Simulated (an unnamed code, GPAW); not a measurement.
# 1,4-phenylene between two Ir chains: relaxation, then transmission at several levels, part 2 of 4

How well does 1,4-phenylene between two Ir chains conduct once its atoms have relaxed, and how much do cheaper levels lose?

GPAW 26.7.0 and the unnamed code; unnamed-code plane waves; relaxation of the junction with the lead ends held; PAW set soft_1 (the session's first sound run).

So far. Step 2 (Relaxing the atoms): The relaxation lowered the energy of the cell by 1.48 eV.

### 3. Plane waves, PBE

A plane-wave run comes first: its basis does not favour the atoms, so it serves as the reference for the orbital bases.

This step: unnamed-code plane waves; Landauer transmission by layers, zero bias; PAW set soft_1 (unnamed code).

The input, input.yaml:

```yaml
crystal:
  lattice:
    - [10.7981810228, 0.0, 0.0]
    - [0.0, 9.0, 0.0]
    - [0.0, 0.0, 41.5096518313]
  atoms:
    - { symbol: Ir, position: [0.5, 0.5, 0.0277044] }
    - { symbol: Ir, position: [0.5, 0.5, 0.0831132001] }
    - { symbol: Ir, position: [0.5, 0.5, 0.1385220002] }
    - { symbol: Ir, position: [0.5, 0.5, 0.1939308003] }
    - { symbol: Ir, position: [0.5, 0.5, 0.2493396004] }
    - { symbol: Ir, position: [0.5, 0.5, 0.3047484005] }
    - { symbol: Ir, position: [0.441045412, 0.4980420468, 0.3612871774] }
    - { symbol: Ir, position: [0.5182952564, 0.4995095497, 0.41401832] }
    - { symbol: C, position: [0.4799477692, 0.4984541027, 0.4638750882] }
    - { symbol: H, position: [0.6812948922, 0.5058373963, 0.4713901859] }
    - { symbol: H, position: [0.279971449, 0.4911066705, 0.4710287158] }
    - { symbol: C, position: [0.5903652961, 0.5024710356, 0.483001841] }
    - { symbol: C, position: [0.3698612758, 0.4943436095, 0.4830346261] }
    - { symbol: C, position: [0.5902768121, 0.5024485951, 0.517102645] }
    - { symbol: C, position: [0.3697603026, 0.4943074704, 0.5169582804] }
    - { symbol: H, position: [0.6811660352, 0.5057329972, 0.5287407962] }
    - { symbol: H, position: [0.2798158391, 0.4909255212, 0.5289357056] }
    - { symbol: C, position: [0.4796949127, 0.4984584786, 0.5361703517] }
    - { symbol: Ir, position: [0.5179368618, 0.5004758463, 0.5859699899] }
    - { symbol: Ir, position: [0.4411730169, 0.4965966616, 0.6387109618] }
    - { symbol: Ir, position: [0.5, 0.5, 0.6952515995] }
    - { symbol: Ir, position: [0.5, 0.5, 0.7506603996] }
    - { symbol: Ir, position: [0.5, 0.5, 0.8060691997] }
    - { symbol: Ir, position: [0.5, 0.5, 0.8614779998] }
    - { symbol: Ir, position: [0.5, 0.5, 0.9168867999] }
    - { symbol: Ir, position: [0.5, 0.5, 0.9722956] }
kpoints:
  mp_grid: { grid: [1, 1, 2] }
hamiltonian:
  xc: pbe
  pseudopotentials: { kind: paw, paw: { folder: soft_1 } }
scf:
  occupations: { method: fermi_dirac, width: 0.1 }
output:
  transmission:
    leads: [[0, 1]]
    e_range: [-2, 2]
    de: 0.025
    kmesh: [1, 1]
    reduced_basis: true
  write_potential: true
  write_density: true
  volumetric_format: npy
  elf: true
```

Started as:

```console
> dft run input.yaml --threads 4 --pin off --max-ram 8192MiB --backend cpu --events-out ev --progress --plain --runs-dir out
```

Numbers of over 12 decimals in the logs are rounded to 6 here.

The log of the run:

```text
[...]
Crystal: 26 atoms, lattice volume = 4034.059 Å³
Basis set: ecut = 420 eV, 78757 PW (Γ)
Bands: 180, of which v1, the nominal top of the filled ones, is band 150 counted from 1 (149 counted from 0)
Symmetry: 1 space group operations
[...]
k-points: 2
[...]
SCF iter   1: F=—  HF=-192505.561753 eV  |F-HF|=—  |Δ(HF+E_count)|=         —  Δρ=2.66e-2  dr2=3.36e1  ethr=3.10e-3  ⟨swp⟩=6.0  Hψ=1361  notcnv=0  defer=2
[...]
SCF iter  13: F=-192495.838613 eV  HF=-192495.838613 eV  |F-HF|=3.31e-8  |Δ(HF+E_count)|=   2.70e-8  Δρ=7.47e-7  dr2=5.23e-8  ethr=3.33e-11  ⟨swp⟩=13.5  Hψ=1173  notcnv=0
SCF 1 converged in 13 iterations: F = -192495.838613 eV  dr2 = 5.23e-8
[...]
transmission: 52 of 312 steps passed
transmission: 104 of 312 steps passed
[...]
transmission: 312 of 312 steps passed
WARN: The output density's exchange-correlation potential varies sharply where the density is thin. Do not read a vacuum level from v_tot or v_xc, or from such a field of the output density. On a cell that repeats whose density bears no net charge and no dipole along the vacuum's axis use v_es (v_loc + v_h of the components); under efield.dipole_correction with no amplitude use v_es + v_field, which holds any externa [...]
SCF converged after 13 iterations
Free energy (F): -192495.838613 eV
[...]
Internal energy: -192494.114785 eV  (E = F + TS)
E sigma→0 (E₀):  -192494.976699 eV
Entropy (-TS):   -1.723829 eV (-66.301 meV/atom)
Fermi energy:    -3.777286 eV
[...]
--- Band table (eV) ---
  k-point 0: bands = [... 146 lower, -3.9070, -3.8952, -3.8422, -3.8078, -3.7859, -3.7577, -3.7496, -3.6950, ... 26 higher]
  k-point 1: bands = [... 146 lower, -3.8905, -3.8236, -3.8223, -3.8110, -3.7604, -3.7524, -3.6933, -3.6809, ... 26 higher]
--- Transmission ---
  basis      : 855 plane waves across, 52 finite elements along
  points     : 1, standing for a mesh of 1 x 1
  filling    : by the input's occupations and mesh, since the crystals that have channels conduct as metals do. If one of these is a semiconductor, that mesh has misplaced its level
  energies   : 161 from -2.000000 to 2.000000 eV about the Fermi level, 0.025000 eV apart; the leads are filled to 0.000000 eV, and channels, transmission and decay are at 0.000000 eV
  crystal 0  : Ir1, at the sites [0, 1], period 2.3000 Å, over 27.60 Å; its Hamiltonian steps by up to 3.6 meV
    offset         : up to 0.0000 Å between an atom of the period and one for which it stands
    filled         : 9.0 meV over the level at which it is neutral
    channels       : 6.000000e0 a spin
    conductance    : 4.6067e14 S/m² at 300 K; may be off by some 0.0 % by where its bands' edges are placed, 1.0 % from the distance to neutral
  junction   : crystal 0 to crystal 0, 0.70 to 39.91 Å
    transmission   : 7.640545e-1 a spin
    error estimate : 3.789258e-4 a spin from the reduction of the transverse basis, at the most 6.077961e-3 at -1.400000 eV
    conductance    : 6.3128e13 S/m² at 300 K (6.2999e13 on every other energy)
    error estimate : 0.2 % from the energy spacing and 0.0 % from band edges of the leads and from resonances (wavevectors taken as independent; lower de), 0.1 % from the reduction of the transverse basis, 2.1 % from the steps of its leads' Hamiltonians or their offsets (lay more layers), 1.0 % from the distance to neutral
    resistance     : 1.3670e-2 Ω µm² beyond half of each lead's own
```

It took 4.9 min on 4 threads of Arm Neoverse V1, shared host; peak memory 6.5 GiB; 10 min of CPU time.

Reading the cycles: dr2 is the Hartree energy of the density residual (eV), the measure of convergence; HF is the Harris–Foulkes estimate of the energy, which meets the free energy F at convergence.

This step gave:

| Quantity | Value |
| --- | --- |
| lead level | 0 eV from the Fermi level |
| transmission at the Fermi level (one spin) | 0.7641 |
| open channels of the lead at the Fermi level (one spin) | 6 |
| step of the potential along the lead | 3.6 meV |
| offset of the lead | 0 Å |
| filling of the lead less its bulk value, in size | 9 meV |
| conductance | 0.7918 G₀ |

One spin. Transmission, zone mean against energy, zero at the Fermi level:

energy (eV), transmission, zone mean and a bar:
```
   -2.000       1.16 ######################
   -1.800       1.55 ##############################
   -1.600       1.37 ##########################
   -1.400       0.85 ################
   -1.325       1.19 #######################
   -1.200       1.15 ######################
   -1.000       0.72 ##############
   -0.800       0.23 ####
   -0.600       0.16 ##
   -0.400       0.48 #########
   -0.225       1.03 ####################
   -0.200       1.03 ####################
    0.000       0.76 ##############
    0.200       1.05 ####################
    0.225       1.05 ####################
    0.400       0.94 ##################
    0.600       0.42 ########
    0.800       0.18 ###
    1.000       0.11 #
    1.200       0.09 #
    1.400       0.08 #
    1.600       0.07 #
    1.800       0.05 
    2.000       0.04
```

One spin. Table of open channels, zone mean by energy, zero at the Fermi level:

```
energy (eV)  open channels, zone mean
     -2.000                         3
     -1.900                         4
     -1.800                         4
     -1.700                         4
     -1.600                         4
     -1.500                         4
     -1.400                         6
     -1.300                         6
     -1.200                         6
     -1.100                         6
     -1.000                         6
     -0.900                         6
     -0.800                         6
     -0.700                         6
     -0.600                         6
     -0.500                         6
     -0.400                         6
     -0.300                         6
     -0.200                         6
     -0.100                         6
      0.000                         6
      0.100                         4
      0.200                         4
      0.300                         4
      0.400                         4
      0.500                         4
      0.600                         4
      0.700                         4
      0.800                         4
      0.900                         4
      1.000                         3
      1.100                         3
      1.200                         3
      1.300                         3
      1.400                         3
      1.500                         3
      1.600                         3
      1.700                         3
      1.800                         3
      1.900                         3
      2.000                         3
```

Crystal 0, spin -, k parallel (0, 0); distinct values, listed up to 1.5 1/Å. The Im kz of the slowest decaying states by energy, zero at the Fermi level:

```
energy (eV)  decay 1 (Å⁻¹)  decay 2 (Å⁻¹)  decay 3 (Å⁻¹)  decay 4 (Å⁻¹)
     -2.000         0.0322          0.549          0.549           1.32
     -1.800          0.445          0.446           1.30           1.31
     -1.600          0.300          0.301           1.28           1.29
     -1.400           1.25           1.27           1.34           1.43
     -1.200           1.23           1.25           1.32           1.41
     -1.000           1.21           1.23           1.30           1.40
     -0.800           1.19           1.21           1.28           1.38
     -0.600           1.17           1.19           1.25           1.36
     -0.400           1.15           1.17           1.23           1.34
     -0.200           1.12           1.15           1.21           1.32
      0.000           1.10           1.12           1.19           1.30
      0.200          0.246          0.246           1.08            1.1
      0.400          0.369           1.05           1.08           1.14
      0.600          0.452          0.452           1.03           1.05
      0.800          0.515          0.515           1.00           1.03
      1.000         0.0995          0.567          0.567          0.978
      1.200          0.199          0.611          0.952          0.978
      1.400          0.260          0.648          0.648          0.925
      1.600          0.305          0.681          0.898          0.927
      1.800          0.341          0.709          0.871          0.900
      2.000          0.371          0.735          0.735          0.843
```

Crystal 0, spin -, k parallel (0, 0). Re kz of states that move upwards against energy, zero at the Fermi level:

```
energy (eV)  channel 1 (Å⁻¹)  channel 2 (Å⁻¹)  channel 3 (Å⁻¹)  channel 4 (Å⁻¹)  channel 5 (Å⁻¹)  channel 6 (Å⁻¹)
     -2.000           -0.680           -0.680            0.708                -                -                -
     -1.800           -0.647           -0.647            0.260            0.725                -                -
     -1.600           -0.616           -0.615            0.370            0.742                -                -
     -1.400           -0.585           -0.584            0.155            0.156            0.456            0.759
     -1.200           -0.554           -0.554            0.383            0.383            0.528            0.777
     -1.000           -0.525           -0.524            0.529            0.529            0.592            0.796
     -0.800           -0.495           -0.495            0.649            0.653            0.653            0.817
     -0.600           -0.466           -0.466            0.699            0.770            0.770            0.842
     -0.400           -0.437           -0.437            0.742            0.871            0.888            0.888
     -0.200           -0.408           -0.408            0.778            0.908             1.02             1.02
      0.000           -0.379           -0.379            0.807            0.952             1.21             1.21
      0.200           -0.351           -0.350            0.830             1.00                -                -
      0.400           -0.322           -0.321            0.850             1.06                -                -
      0.600           -0.292           -0.292            0.869             1.13                -                -
      0.800           -0.263           -0.262            0.886             1.22                -                -
      1.000           -0.233           -0.232            0.902                -                -                -
      1.200           -0.202           -0.201            0.918                -                -                -
      1.400           -0.169           -0.169            0.934                -                -                -
      1.600           -0.135           -0.134            0.949                -                -                -
      1.800          -0.0973          -0.0963            0.965                -                -                -
      2.000          -0.0488          -0.0476            0.980                -                -                -
```

The electrostatic potential energy of an electron (with the applied field's), less the Fermi level, planar mean oscillates, so the rows of the table below give means over windows of 2.31 Å about each position, cut where the curve ends. Its first 14 maxima inside the range that stand out by 2 % of the span (Å: eV): 2.3: 5.36, 4.6: 5.35, 6.9: 5.35, 9.2: 5.34, 11.5: 5.31, 13.8: 5.26, 16.1: 5.10, 18.4: 5.14, 20.8: 4.74, 23.1: 5.14, 25.4: 5.10, 27.7: 5.26, 30.0: 5.31, 32.3: 5.34. Its first 14 minima: 1.2: 3.78, 3.5: 3.77, 5.8: 3.77, 8.1: 3.77, 10.4: 3.74, 12.7: 3.71, 15.0: 3.65, 17.2: 3.60, 19.7: 3.36, 21.8: 3.36, 24.4: 3.60, 26.5: 3.65, 28.8: 3.71, 31.1: 3.74.

Electrostatic potential energy of an electron (with the applied field's), less the Fermi level, planar mean against z; means over each step:

```
z (Å)  electrostatic potential energy of an electron (with the applied field's), less the Fermi level, planar mean (eV)
 1.16                                                                                                              4.57
 3.46                                                                                                              4.56
 5.77                                                                                                              4.56
 8.08                                                                                                              4.55
10.39                                                                                                              4.53
12.70                                                                                                              4.49
15.01                                                                                                              4.42
17.32                                                                                                              4.35
19.63                                                                                                              4.11
21.94                                                                                                              4.12
24.25                                                                                                              4.35
26.56                                                                                                              4.43
28.87                                                                                                              4.49
31.18                                                                                                              4.53
33.49                                                                                                              4.55
35.80                                                                                                              4.56
38.11                                                                                                              4.56
40.42                                                                                                              4.49
```

The valence density, planar mean oscillates, so the rows of the table below give means over windows of 2.31 Å about each position, cut where the curve ends. Its first 14 maxima inside the range that stand out by 2 % of the span (Å: e/Å³): 1.2: 0.151, 3.5: 0.151, 5.8: 0.150, 8.1: 0.151, 10.4: 0.150, 12.7: 0.150, 15.0: 0.150, 17.2: 0.151, 19.7: 0.0985, 21.8: 0.0985, 24.4: 0.151, 26.5: 0.150, 28.8: 0.150, 31.1: 0.150. Its first 14 minima: 2.3: 0.0232, 4.6: 0.0231, 6.9: 0.0231, 9.2: 0.0233, 11.5: 0.0233, 13.8: 0.0210, 16.1: 0.0258, 18.3: 0.0190, 20.8: 0.0532, 23.2: 0.0191, 25.4: 0.0258, 27.7: 0.0210, 30.0: 0.0233, 32.3: 0.0233.

The valence density, planar mean by z; means over each step:

```
z (Å)  valence density, planar mean (e/Å³)
 1.16                               0.0758
 3.46                               0.0758
 5.77                               0.0758
 8.08                               0.0759
10.39                               0.0758
12.70                               0.0756
15.01                               0.0763
17.32                               0.0754
19.63                               0.0626
21.94                               0.0616
24.25                               0.0756
26.56                               0.0761
28.87                               0.0757
31.18                               0.0758
33.49                               0.0759
35.80                               0.0758
38.11                               0.0758
40.42                               0.0812
```

Valence density in the ca plane at fractional y = 0.491, with atoms of Ir and C and H within 0.2 Å of it. It is the smooth field of the valence electrons, not physical close to the nuclei.

Ten steps, logarithmic in the rise over the least value, from '0' (0.0 e/Å³) to '9' (9.4 e/Å³), each cell a mean:
```
00000000000000000000000000000000000000000000
00000000000000000000000000000000000000000000
00000000000000000000000000000000000000000000
00000000000000000000000000000000000000000000
00000000000000000000000000000000000000000000
00000000000000001100000100000000000000000000
00000000000000023321113321000000000000000000
00000000001000135542235641000000000000000000
00000001223211135655556531112222100000001111
21111112466532235666666532235664211111113454
32233334799853346665566653358997433332235887
44567645899964566643345665468998546775447999
55799865688754566542235666557887558998547998
45899964455433456654456654334554458998544676
23688742222111245666666642111222247886422333
12344321100000135666666531000001123443211111
00111100000000136654456641000000001111000000
00000000000000135532134531000000000000000000
00000000000000012210012210000000000000000000
00000000000000000000000000000000000000000000
00000000000000000000000000000000000000000000
00000000000000000000000000000000000000000000
00000000000000000000000000000000000000000000
00000000000000000000000000000000000000000000
```
Columns run along c (16.0 Å, from fractional 0.33 to 0.72 of the cell), rows up along a (10.8 Å). Atoms in or near the plane, at fractional coordinates: Ir at (0.36, 0.44), Ir at (0.41, 0.52), C at (0.46, 0.48), H at (0.47, 0.68), H at (0.47, 0.28), C at (0.48, 0.59), C at (0.48, 0.37), C at (0.52, 0.59), C at (0.52, 0.37), H at (0.53, 0.68), H at (0.53, 0.28), C at (0.54, 0.48), Ir at (0.59, 0.52), Ir at (0.64, 0.44) and more.

ELF in the ca plane at fractional y = 0.491, with atoms of Ir and C and H within 0.2 Å of it. It is the smooth field of the valence electrons, not physical close to the nuclei.

Ten even steps from '0' (0.00 × 1e-1) to '9' (9.99 × 1e-1), each cell a mean:
```
00000000000000000000000000000000000000000000
00000000000000000000000000000000000000000000
00000000000000000000000000000000000000000000
00000000000110000001000000000000000000000000
00000000002663000156400000000000000000000000
00000000016997200599820000000000000000000000
00011210018999402899940011110000000001100000
00112321017999623899930023321000000112211111
11123432003897566688610133321111111123222222
33114543101551386146311245421233222234332323
44225555234785576577542455531443333245543335
54335455476477423675574454543455433355553355
54344554485145201452386355543455543355553345
55333442366787555688664234343454543334543334
54233332123662486156421123332355542333333322
32222220002674486367400012222234432222222222
22111100027999645899840001111122321111111111
11100000049999513899970000000112210000000000
10000000059998301799971000000001000000000000
00000000038985100389850000000000000000000000
00000000003531000034410000000000000000000000
00000000000000000000000000000000000000000000
00000000000000000000000000000000000000000000
00000000000000000000000000000000000000000000
```
Columns run along c (16.0 Å, from fractional 0.37 to 0.75 of the cell), rows up along a (10.8 Å). Atoms in or near the plane, at fractional coordinates: Ir at (0.41, 0.52), C at (0.46, 0.48), H at (0.47, 0.68), H at (0.47, 0.28), C at (0.48, 0.59), C at (0.48, 0.37), C at (0.52, 0.59), C at (0.52, 0.37), H at (0.53, 0.68), H at (0.53, 0.28), C at (0.54, 0.48), Ir at (0.59, 0.52), Ir at (0.64, 0.44), Ir at (0.70, 0.50) and more.

[end of part 2 of 4]

[Logs are printed without paths, hosts, clocks, repeated set-up lines and the standing remarks that a program may print on its own settings, such as how far it seeks lower states.]

[Hosts, paths, dates, database ids (printed as entryN), source tags and the programs' standing remarks are cut or masked in the printed files.]
